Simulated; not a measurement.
**Two states of KVF$_{3}$**

```
V F K
1.0
     4.21396   -0.00430    0.02719
    -0.00430    4.31118    0.04821
     0.02719    0.04821    4.13985
V F K
1 3 1
Direct
  0.49870 0.48383 0.48772
  0.51022 0.50191 0.05613
  0.02297 0.49295 0.54272
  0.45048 0.05339 0.52446
  0.01842 0.01702 0.96706
```

Method: r2SCAN, with U_eff = 3.78 eV on V d (atomic projectors); PAW, plane waves to 500 eV, 4×4×4 (shifted by 0.5, 0.5, 0.5 steps) mesh, fermi-dirac occupations (width 0.1 eV), atoms fixed.

State A: no moments (no spin polarisation). State B: V1 up (collinear spin).

Question: Compare the two self-consistent states.

Answer: State B is lower by 714.1 meV an atom at zero smearing; in free energy at this smearing B lies -705.0 meV an atom from A.

| state | free energy (meV/atom) | largest moment in a small sphere (μB) | net moment (μB/cell) | gap on mesh (eV) | pressure (GPa) | largest force (eV/Å) |
| --- | --- | --- | --- | --- | --- | --- |
| A | 705.0 | 0.00 | 0.00 | metal | 6.3 | 5.08 |
| B | 0.0 | 2.00 | 3.00 | 3.26 | 8.4 | 6.13 |

Origin: a strained cell with displaced atoms, so it need not be a known compound. Caveats: an odd or shifted mesh can miss the band edges, so this level's true gap may be smaller; atoms or cell far from equilibrium; odd electron count without spin polarisation, so a magnetic state may lie lower; the k mesh is coarse if the cell is a metal.

Timing: of two timed runs behind this (inputs of 5 atoms), the shorter needed 27 s of wall time and the longer 74 s, on one thread (processor not recorded). The program was a development build.
